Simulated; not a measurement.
**ScPt (element-swapped structure): how the settings move a single-point run**

How sensitive is a single-point run of ScPt (element-swapped structure) to its settings? A reference run comes first, then four runs with altered input.

Computed with an electronic-structure code (reference: DFT r2SCAN, plane waves, PAW, scalar-relativistic, no spin polarisation, unless a step's input says otherwise).

### 1 The structure to begin with

It takes space group Pm-3m (No. 221, cubic). The conventional cell has a = 3.287 Å, b = 3.287 Å, c = 3.287 Å, α = 90.00°, β = 90.00°, γ = 90.00°. Sc (site symmetry m-3m) is surrounded by 8 Pt at 2.85 Å. Pt (site symmetry m-3m) is surrounded by 8 Sc at 2.85 Å.

As a file:

```xyz
2
Lattice="3.2874 0.0000 0.0000 0.0000 3.2874 0.0000 0.0000 0.0000 3.2874" Properties=species:S:1:pos:R:3 pbc="T T T"
Sc    1.6437    1.6437    1.6437
Pt    0.0000    0.0000    0.0000
```

### 2 Reference

Input file input.yaml:

```yaml
crystal:
  lattice:
    - [3.287388, 0.0, 0.0]
    - [0.0, 3.287388, 0.0]
    - [0.0, 0.0, 3.287388]
  atoms:
    - { symbol: Sc, position: [0.5, 0.5, 0.5] }
    - { symbol: Pt, position: [0.0, 0.0, 0.0] }
  symmetry: { tolerance: 0.0003 }
kpoints:
  mp_grid: { grid: [6, 6, 6], shift: [0, 0, 0] }
magnetization:
  spin_polarized: false
scf:
  occupations: { method: gaussian, width: 0.1575 }
hamiltonian:
  pseudopotentials: { kind: paw }
  xc: r2scan
basis:
  ecutwfc: 500
output:
  forces: true
  stress: true
  eigenvalues: true
```

Run with:

```console
> dft run input.yaml --threads 1 --pin off --max-ram 2560MiB --backend cpu --events-out ev --progress --plain --runs-dir out
```

Log, shortened:

```text
Warning: RAYON_NUM_THREADS=1 ignored (pool sized by the plan → 1); use --threads N
[...]
Pseudopotentials: kind: paw
Pseudopotential: Sc, paw, valence charge 11, recommended cutoff 500 eV (meta_gga), Sc.paw
Pseudopotential: Pt, paw, valence charge 18, recommended cutoff 500 eV (meta_gga), Pt.paw
Functional definition: r2SCAN
[...]
Crystal: 2 atoms, lattice volume = 35.527 Å³
Basis set: ecut = 500 eV, 895 PW (Γ), exchange–correlation on 96×96×96 points (64 copies of the dense FFT grid, shifted against one another)
Bands: 19, of which v1, the nominal top of the filled ones, is band 15 counted from 1 (14 counted from 0)
Symmetry: 48 space group operations
Space group: Pm-3m (ITA 221), of the structure as read, at distance tolerance 9.9e-4 Å
k-points: 20 of 216
[...]
SCF iter   1: F=—  HF=-14680.119323 eV  |F-HF|=—  |Δ(HF+E_count)|=         —  Δρ=1.96e-2  dr2=2.47e-1  dr2_τ=2.59e-2  ethr=1.77e-3  ⟨swp⟩=4.8  Hψ=1496  notcnv=0
[...]
SCF iter   7: F=-14680.110384 eV  HF=-14680.110384 eV  |F-HF|=4.18e-10  |Δ(HF+E_count)|=   2.16e-7  Δρ=8.83e-6  dr2=2.86e-8  dr2_τ=9.59e-10  ethr=3.45e-10  ⟨swp⟩=5.6  Hψ=1540  notcnv=0
[...]
SCF converged after 7 iterations
Free energy (F): -14680.110384 eV
[...]
E sigma→0 (E₀):  -14680.107078 eV
Entropy (-TS):   -0.006613 eV (-3.307 meV/atom)
Fermi energy:    17.024616 eV
[...]
--- Forces (eV/Å), atoms counted from 1 ---
  atom   1  Sc     0.00000000    -0.00000000    -0.00000000
  atom   2  Pt    -0.00000000     0.00000000     0.00000000
[...]
--- Stress (GPa, compression-positive) ---
       -1.142705       0.000000       0.000000
        0.000000      -1.142705       0.000000
        0.000000       0.000000      -1.142705
  P = ⅓ Tr σ = -1.1427 GPa (-11.427 kbar)
--- Band table (eV; the first three rows and the last of 20) ---
  k-point 0: bands = ["-83.8859", "-37.4829", "-37.4829", "-37.4829", "-35.2942", "-12.8241", "-12.8241", "-12.8241", "8.3956", "11.4434", "11.4434", "13.8557", "13.8557", "13.8557", "18.4708", "18.4708", "20.3909", "20.3909", "20.3909"]
[...]
```

It took 2 s on 1 thread of Intel Xeon Platinum 8375C at 2.90GHz (Ice Lake), shared host; peak memory 0.41 GiB.

### 3 Changed: ecutwfc 22.0 Ry

Changes to input.yaml since step 2:

```diff
@@ -19,3 +19,3 @@
 basis:
-  ecutwfc: 500
+  ecutwfc: "22.0 Ry"
 output:
```

Run with:

```console
> dft run input.yaml --threads 1 --pin off --max-ram 2560MiB --backend cpu --events-out ev --progress --plain --runs-dir out
```

Log, shortened:

```text
Warning: basis.ecutwfc = 299.325248705868 eV is below the records' recommended 500 eV, and the density's cutoff is lower with it unless basis.ecutrho_ratio is high enough to keep the records' density cutoff: compare with a run at a higher cutoff
Warning: RAYON_NUM_THREADS=1 ignored (pool sized by the plan → 1); use --threads N
[...]
[... 4 set-up lines as earlier in the session ...]
[...]
Crystal: 2 atoms, lattice volume = 35.527 Å³
Basis set: ecut = 299.325248705868 eV, 437 PW (Γ), exchange–correlation on 80×80×80 points (64 copies of the dense FFT grid, shifted against one another)
Bands: 19, of which v1, the nominal top of the filled ones, is band 15 counted from 1 (14 counted from 0)
[... 2 set-up lines as earlier in the session ...]
k-points: 20 of 216
[...]
SCF iter   1: F=—  HF=-14679.906255 eV  |F-HF|=—  |Δ(HF+E_count)|=         —  Δρ=1.98e-2  dr2=2.30e-1  dr2_τ=2.46e-2  ethr=1.77e-3  ⟨swp⟩=4.2  Hψ=1470  notcnv=0
[...]
SCF iter   7: F=-14679.902711 eV  HF=-14679.902711 eV  |F-HF|=3.57e-9  |Δ(HF+E_count)|=   1.30e-7  Δρ=9.61e-6  dr2=2.83e-8  dr2_τ=1.73e-9  ethr=3.45e-10  ⟨swp⟩=3.0  Hψ=1309  notcnv=0
[...]
SCF converged after 7 iterations
Free energy (F): -14679.902711 eV
[...]
E sigma→0 (E₀):  -14679.899366 eV
Entropy (-TS):   -0.006692 eV (-3.346 meV/atom)
Fermi energy:    17.031829 eV
[...]
--- Forces (eV/Å), atoms counted from 1 ---
  atom   1  Sc     0.00000000    -0.00000000    -0.00000000
  atom   2  Pt    -0.00000000     0.00000000     0.00000000
[...]
--- Stress (GPa, compression-positive) ---
       -0.979828      -0.000000       0.000000
       -0.000000      -0.979828       0.000000
        0.000000       0.000000      -0.979828
  P = ⅓ Tr σ = -0.9798 GPa (-9.798 kbar)
--- Band table (eV; the first three rows and the last of 20) ---
  k-point 0: bands = ["-83.9653", "-37.5335", "-37.5335", "-37.5335", "-35.3053", "-12.8346", "-12.8346", "-12.8346", "8.4020", "11.4384", "11.4384", "13.8552", "13.8552", "13.8552", "18.4627", "18.4627", "20.3787", "20.3787", "20.3787"]
[...]
```

Run time: 1.3 s. Hardware: 1 thread of Intel Xeon Platinum 8375C at 2.90GHz (Ice Lake), shared host; peak memory 0.36 GiB.

Changing the cutoff moves the energy by +103.8 meV/atom. The lower cutoff gives the higher energy: the smaller basis describes the state less well. The log warns that the cutoff is under what these potentials recommend, so the shift is basis error. Cost: 1.3 s against 2 s. The variant is not converged in its settings.

### 4 Changing settings: occupations.method tetrahedron, xc_grid 1, width left out

Changes to input.yaml since step 2:

```diff
@@ -14,3 +14,3 @@
 scf:
-  occupations: { method: gaussian, width: 0.1575 }
+  occupations: { method: tetrahedron }
 hamiltonian:
@@ -20,2 +20,3 @@
   ecutwfc: 500
+  xc_grid: 1
 output:
```

Run with:

```console
> dft run input.yaml --threads 1 --pin off --max-ram 2560MiB --backend cpu --events-out ev --progress --plain --runs-dir out
```

Log, shortened:

```text
Warning: output.forces, output.stress, relax.cell or npt_langevin: where a Kohn–Sham band that disperses or a degenerate level is filled in part under the method tetrahedron, the forces or the stress that this run publishes need not agree with its energy (scf.occupations.method in the [...]
Warning: RAYON_NUM_THREADS=1 ignored (pool sized by the plan → 1); use --threads N
[...]
[... 4 set-up lines as earlier in the session ...]
[...]
Crystal: 2 atoms, lattice volume = 35.527 Å³
Basis set: ecut = 500 eV, 895 PW (Γ)
Bands: 19, of which v1, the nominal top of the filled ones, is band 15 counted from 1 (14 counted from 0)
[... 2 set-up lines as earlier in the session ...]
k-points: 20 of 216
[...]
SCF converged after 7 iterations
Stability not checked: this state was not tested for a lower state beside it, because cold or Methfessel-Paxton smearing, or corrected tetrahedra, fill the levels in a way that the test cannot read (fill_not_monotonic; see scf.lower_state_search)
Free energy (F): -14680.048552 eV
[...]
E sigma→0 (E₀):  -14680.048552 eV
Entropy (-TS):   -0.003640 eV (-1.820 meV/atom)
Fermi energy:    16.780539 eV
[...]
--- Forces (eV/Å), atoms counted from 1 ---
  atom   1  Sc     0.00000000    -0.00000000     0.00000000
  atom   2  Pt    -0.00000000     0.00000000     0.00000000
[...]
--- Stress (GPa, compression-positive) ---
       -0.634654       0.000000       0.000000
        0.000000      -0.634654       0.000000
        0.000000       0.000000      -0.634654
  P = ⅓ Tr σ = -0.6347 GPa (-6.347 kbar)
--- Band table (eV; the first three rows and the last of 20) ---
  k-point 0: bands = ["-83.8409", "-37.4420", "-37.4420", "-37.4420", "-35.2622", "-12.7971", "-12.7971", "-12.7971", "8.4031", "11.4629", "11.4629", "13.8798", "13.8798", "13.8798", "18.4954", "18.4954", "20.4109", "20.4109", "20.4109"]
[...]
```

Wall time 1.6 s (1 thread of Intel Xeon Platinum 8375C at 2.90GHz (Ice Lake), shared host); peak memory 0.35 GiB.

Changing the smearing and numerical grids moves the energy by +29.3 meV/atom (σ→0 values), and the pressure goes from -1.1 to -0.6 GPa.

### 5 Variant: xc rpbe

Changes to input.yaml since step 2:

```diff
@@ -17,3 +17,3 @@
   pseudopotentials: { kind: paw }
-  xc: r2scan
+  xc: rpbe
 basis:
```

Run with:

```console
> dft run input.yaml --threads 1 --pin off --max-ram 2560MiB --backend cpu --events-out ev --progress --plain --runs-dir out
```

Log, shortened:

```text
Warning: RAYON_NUM_THREADS=1 ignored (pool sized by the plan → 1); use --threads N
[...]
[... 1 set-up line as earlier in the session ...]
Pseudopotential: Sc, paw, valence charge 11, recommended cutoff 420 eV (normal), Sc.paw
Pseudopotential: Pt, paw, valence charge 18, recommended cutoff 420 eV (normal), Pt.paw
Functional definition: RPBE
[...]
Crystal: 2 atoms, lattice volume = 35.527 Å³
Basis set: ecut = 500 eV, 895 PW (Γ), exchange–correlation on 48×48×48 points (8 copies of the dense FFT grid, shifted against one another)
Bands: 19, of which v1, the nominal top of the filled ones, is band 15 counted from 1 (14 counted from 0)
[... 2 set-up lines as earlier in the session ...]
k-points: 20 of 216
[...]
SCF iter   1: F=—  HF=-14679.426608 eV  |F-HF|=—  |Δ(HF+E_count)|=         —  Δρ=2.91e-3  dr2=2.78e-3  ethr=1.77e-3  ⟨swp⟩=4.3  Hψ=1485  notcnv=0
[...]
SCF iter   6: F=-14679.427084 eV  HF=-14679.427084 eV  |F-HF|=3.64e-12  |Δ(HF+E_count)|=   1.97e-9  Δρ=2.82e-7  dr2=1.32e-11  ethr=5.70e-12  ⟨swp⟩=2.4  Hψ=1180  notcnv=0
[...]
SCF converged after 6 iterations
Free energy (F): -14679.427084 eV
[...]
E sigma→0 (E₀):  -14679.423765 eV
Entropy (-TS):   -0.006638 eV (-3.319 meV/atom)
Fermi energy:    17.156338 eV
[...]
--- Forces (eV/Å), atoms counted from 1 ---
  atom   1  Sc     0.00000000    -0.00000000     0.00000000
  atom   2  Pt    -0.00000000     0.00000000    -0.00000000
[...]
--- Stress (GPa, compression-positive) ---
        4.677638       0.000000       0.000000
        0.000000       4.677638       0.000000
        0.000000       0.000000       4.677638
  P = ⅓ Tr σ = 4.6776 GPa (46.776 kbar)
--- Band table (eV; the first three rows and the last of 20) ---
  k-point 0: bands = ["-81.6052", "-35.8313", "-35.8313", "-35.8313", "-33.0640", "-11.5163", "-11.5163", "-11.5163", "8.9852", "11.8560", "11.8560", "14.1737", "14.1737", "14.1737", "18.4356", "18.4356", "20.3580", "20.3580", "20.3580"]
[...]
```

It took 1.1 s on 1 thread of Intel Xeon Platinum 8375C at 2.90GHz (Ice Lake), shared host; peak memory 0.35 GiB.

After a change of functional the difference of the totals has no physical meaning; the pressure goes from -1.1 to 4.7 GPa. At this fixed cell a higher pressure means that this functional prefers a larger volume than the reference. Cost: 6 SCF cycles against 7, 1.1 s against 2 s.

### 6 Changing settings: scf.algorithm direct_min

Changes to input.yaml since step 2:

```diff
@@ -15,2 +15,3 @@
   occupations: { method: gaussian, width: 0.1575 }
+  algorithm: direct_min
 hamiltonian:
```

Run with:

```console
> dft run input.yaml --threads 1 --pin off --max-ram 2560MiB --backend cpu --events-out ev --progress --plain --runs-dir out
```

Log, shortened:

```text
Warning: RAYON_NUM_THREADS=1 ignored (pool sized by the plan → 1); use --threads N
[...]
[... 4 set-up lines as earlier in the session ...]
[...]
Crystal: 2 atoms, lattice volume = 35.527 Å³
Basis set: ecut = 500 eV, 895 PW (Γ), exchange–correlation on 96×96×96 points (64 copies of the dense FFT grid, shifted against one another)
Bands: 19, of which v1, the nominal top of the filled ones, is band 15 counted from 1 (14 counted from 0)
[... 2 set-up lines as earlier in the session ...]
k-points: 20 of 216
[...]
SCF converged after 6 iterations
Stability not checked: this state was not tested for a lower state beside it, because a direct minimisation reached the state, and no test of it is asked (direct_minimisation; see scf.lower_state_search)
Free energy (F): -14680.110384 eV
[...]
E sigma→0 (E₀):  -14680.107077 eV
Entropy (-TS):   -0.006614 eV (-3.307 meV/atom)
Fermi energy:    17.024654 eV
[...]
--- Forces (eV/Å), atoms counted from 1 ---
  atom   1  Sc     0.00000000     0.00000000    -0.00000000
  atom   2  Pt     0.00000000     0.00000000     0.00000000
[...]
--- Stress (GPa, compression-positive) ---
       -1.142325       0.000000       0.000000
        0.000000      -1.142325       0.000000
        0.000000       0.000000      -1.142325
  P = ⅓ Tr σ = -1.1423 GPa (-11.423 kbar)
--- Band table (eV; the first three rows and the last of 20) ---
  k-point 0: bands = ["-83.8859", "-37.4828", "-37.4828", "-37.4828", "-35.2941", "-12.8240", "-12.8240", "-12.8240", "8.3956", "11.4434", "11.4434", "13.8557", "13.8557", "13.8557", "18.4710", "18.4710", "20.3910", "20.3910", "20.3910"]
[...]
```

It took 4.9 s on 1 thread of Intel Xeon Platinum 8375C at 2.90GHz (Ice Lake), shared host; peak memory 0.41 GiB.

The changed solver doesn't alter the result here (within 0.5 meV/atom). Cost: 6 SCF cycles against 7, 4.9 s against 2 s.

### 7 All runs together

| run | ending | energy change | pressure (GPa) | gap (eV) | force (eV/Å) | cycles | time |
| --- | --- | --- | --- | --- | --- | --- | --- |
| reference | converged | 0 | -1.1 | 0.00 | 0.00 | 7 | 2 s |
| 1: ecutwfc 22.0 Ry | converged | +103.8 meV/atom | -1.0 | 0.00 | 0.00 | 7 | 1.3 s |
| 2: occupations.method tetrahedron, xc_grid 1, width left out | converged | +29.3 meV/atom (σ→0) | -0.6 | 0.00 | 0.00 | 7 | 1.6 s |
| 3: xc rpbe | converged | not comparable | 4.7 | 0.00 | 0.00 | 6 | 1.1 s |
| 4: scf.algorithm direct_min | converged | 0.0 meV/atom | -1.1 | 0.00 | 0.00 | 6 | 4.9 s |

Residual by cycle in the longest SCF loop of each run; runs are numbered as in the table. The quantity is the density residual dr2, in eV.

| cycle | reference | run 1 | run 2 | run 3 | run 4 |
| --- | --- | --- | --- | --- | --- |
| 1 | 0.247 | 0.23 | 0.271 | 0.00278 | 0.234 |
| 2 | 0.0192 | 0.0231 | 0.0162 | 4.7e-4 | 0.0243 |
| 3 | 0.0012 | 7.4e-4 | 0.00178 | 3.5e-5 | 0.00178 |
| 4 | 6.7e-4 | 7.2e-4 | 8.1e-4 | 4.1e-7 | 3.8e-6 |
| 5 | 1.7e-5 | 2.7e-5 | 1.7e-5 | 1.7e-9 | 1.1e-7 |
| 6 | 7.2e-7 | 1.4e-6 | 5.2e-7 | 1.3e-11 | 1.4e-8 |
| 7 | 2.9e-8 | 2.8e-8 | 2.9e-8 | - | - |

**Reading.** Run 1 ran under the cutoff that the potentials recommend, as the log warns, so basis error is mixed into its values. Of the variants the dearest is «scf.algorithm direct_min» (4.9 s), the cheapest «xc rpbe» (1.1 s), on a shared host.

Caveats on the reference run: it is run without spin, though an odd electron count or open d shells could carry moments; its mesh is coarse for a cell with so small a gap or none; the structure is made up and not relaxed.
